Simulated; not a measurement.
## Ge2As: start and end of a relaxation

The guess for Ge2As was proposed by analogy with related compounds (P-3m1, No. 164). Its size is a guess.

start.xyz

```xyz
6
Lattice="3.9200 0.0000 0.0000 -1.9600 3.3948 0.0000 0.0000 0.0000 10.4000" Properties=species:S:1:pos:R:3 pbc="T T T"
Ge    0.0000    2.2632    9.9902
Ge    1.9600    1.1316    0.4098
Ge    0.0000    2.2632    7.5296
Ge    1.9600    1.1316    2.8704
As    0.0000    2.2632    3.8688
As    1.9600    1.1316    6.5312
```

The calculation used DFT PBE, scalar-relativistic, plane waves, PAW. Cutoff 420 eV, Gaussian smearing, Γ-centred meshes. Cell and atoms relax first on a coarse mesh, the cell is then made exact in the group found at 0.06 to 0.08 Å, and last on a converged mesh; the steps can't lower the symmetry of their start. No spin polarisation.

end.xyz

```xyz
6
Lattice="3.9068 0.0000 0.0000 -1.9534 3.3834 0.0000 0.0000 0.0000 11.5782" Properties=species:S:1:pos:R:3 pbc="T T T"
Ge    0.0000    2.2556   11.1364
Ge    1.9534    1.1278    0.4418
Ge    0.0000    2.2556    8.6443
Ge    1.9534    1.1278    2.9338
As    0.0000    2.2556    4.0491
As    1.9534    1.1278    7.5291
```

The symmetry stays P-3m1 (No. 164). The volume per atom grows by 10.6 %, from 23.1 to 25.5 Å³. The shortest distance goes from 2.41 Å (Ge–Ge) to 2.42 Å (Ge–Ge). The ratio c/a of the conventional cell changes by a factor of 1.12.

For Ge2As, the volume per atom is 25.5 Å³ and the density is 4.8 g/cm³. The energy over the elements is +0.008 eV/atom and the gap on the 12×12×4 mesh of the 6-atom cell is 0.07 eV.

The zero of energy is the elements' standard structures at the same level; no fitted shifts are applied. The formation energy is too near zero to say whether this cell lies below the elements.

The last run used Gaussian smearing of 0.02 eV. Weakly bound directions are ill-defined at this level, which has no dispersion term. The reference form of As is held partly by dispersion forces, which this level lacks. Small gaps are read on the mesh alone, and bands can cross between its points. Symmetry constrained the relaxation, so the result can be a saddle point.

Timing: of two of the runs behind this (PBE cell relaxation; inputs of 6 atoms), the shorter took 52 s of wall time and the longer 9 min, on one thread of Intel Xeon at 2.5 GHz (Skylake/Cascade Lake). Launch command: `dft run input.yaml --threads 1 --pin off --max-ram 2560MiB --backend cpu --events-out ev --progress --plain --runs-dir out`. The hosts were shared with other jobs. The program was a development build.
